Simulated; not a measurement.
# CuTe (zincblende): other levels of theory at one geometry

One table from this session's results is given with a row withheld; the runs are named, their logs left out.

Method: DFT at several levels, plane waves, PAW.

3 further runs of the same task are left out: 2 that didn't finish, 1 set aside as unsound or not needed. Runs told in other sessions of the task aren't counted.

## Starting point

It takes space group F-43m (No. 216, cubic). Conventional cell: a = 5.896 Å, b = 5.896 Å, c = 5.896 Å, α = 90.00°, β = 90.00°, γ = 90.00°. Cu (site symmetry -43m) is surrounded by 4 Te at 2.55 Å. Te (site symmetry -43m) is surrounded by 4 Cu at 2.55 Å.

As a file:

```cif
data_structure
_symmetry_space_group_name_H-M 'F-43m'
_symmetry_Int_Tables_number 216
_cell_length_a 5.8955
_cell_length_b 5.8955
_cell_length_c 5.8955
_cell_angle_alpha 90.000
_cell_angle_beta 90.000
_cell_angle_gamma 90.000
_cell_volume 204.91
loop_
_atom_site_label
_atom_site_type_symbol
_atom_site_symmetry_multiplicity
_atom_site_Wyckoff_symbol
_atom_site_fract_x
_atom_site_fract_y
_atom_site_fract_z
_atom_site_occupancy
Cu1 Cu 4 a 0.00000 0.00000 0.00000 1
Te1 Te 4 d 0.25000 0.25000 0.75000 1
```

An earlier run at PBE left this cell at 25.614 Å³/atom and 0.00 GPa (10×10×10 mesh), a metal on this mesh, no moment left.

Levels to run: PBE+SOC, moments along [001]; r²SCAN; PBEsol; LDA. Hardware: 2 threads of Arm Neoverse V2, shared host.

Set-up of the first run:

input.yaml

```yaml
crystal:
  lattice:
    - [0.0, 2.9477740129, 2.9477740129]
    - [2.9477740129, 0.0, 2.9477740129]
    - [2.9477740129, 2.9477740129, 0.0]
  atoms:
    - { symbol: Cu, position: [0.0, 0.0, 0.0], spin: 1.0, spin_axis: [0.0, 0.0, 1.0] }
    - { symbol: Te, position: [0.25, 0.25, 0.25] }
basis:
  ecutwfc: 420
  ecutrho_ratio: 4
kpoints:
  mp_grid: { grid: [10, 10, 10] }
hamiltonian:
  xc: pbe
scf:
  occupations: { method: gaussian, width: 0.05 }
output:
  forces: true
  stress: true
  eigenvalues: true
  populations: true
  dos: { projected: true, de: 0.02 }
  write_density: true
  write_potential: true
  elf: true
  volumetric_format: npy
magnetization:
  noncollinear: true
  spin_orbit: true
```

Launch:

```console
> dft run input.yaml --threads 2 --pin off --max-ram 2662MiB --backend cpu --events-out ev --progress --plain --runs-dir out
```

Steps of the session up to this table: PBE+SOC, moments along [001]; r²SCAN; PBEsol; LDA.

One table of the session follows, with a row left open; its other results are not shown here.

| level | pressure (GPa) |
| --- | --- |
| PBE | 0.0 |
| LDA | -5.3 |
| PBEsol | -3.3 |
| PBE+SOC, moments along [001] | 0.1 |
| r²SCAN | ? |

Q: Estimate the row for r²SCAN from the others.

The run gave: pressure (GPa): -1.6. In the column «pressure (GPa)» it lies between PBEsol (-3.3) and PBE (0.0).

Total energies of different levels have different zeros and can't be compared.

Caveats from the session: Warnings in the runs' records: seeded moment not kept, stress scf threshold loose, stability check not made.

Timing: 5 timed runs behind this (inputs of 2 atoms) took 4.7 to 82 s of wall time each (median 26 s), on 2 threads of Arm Neoverse V2. Among them: LDA single point, 4.7 s; PBEsol single point, 4.9 s; r2SCAN single point, 35 s; PBE single point with spin-orbit coupling, 82 s. The times give a sense of scale, and aren't a controlled comparison. The machines were shared with other jobs. The program was a development build.
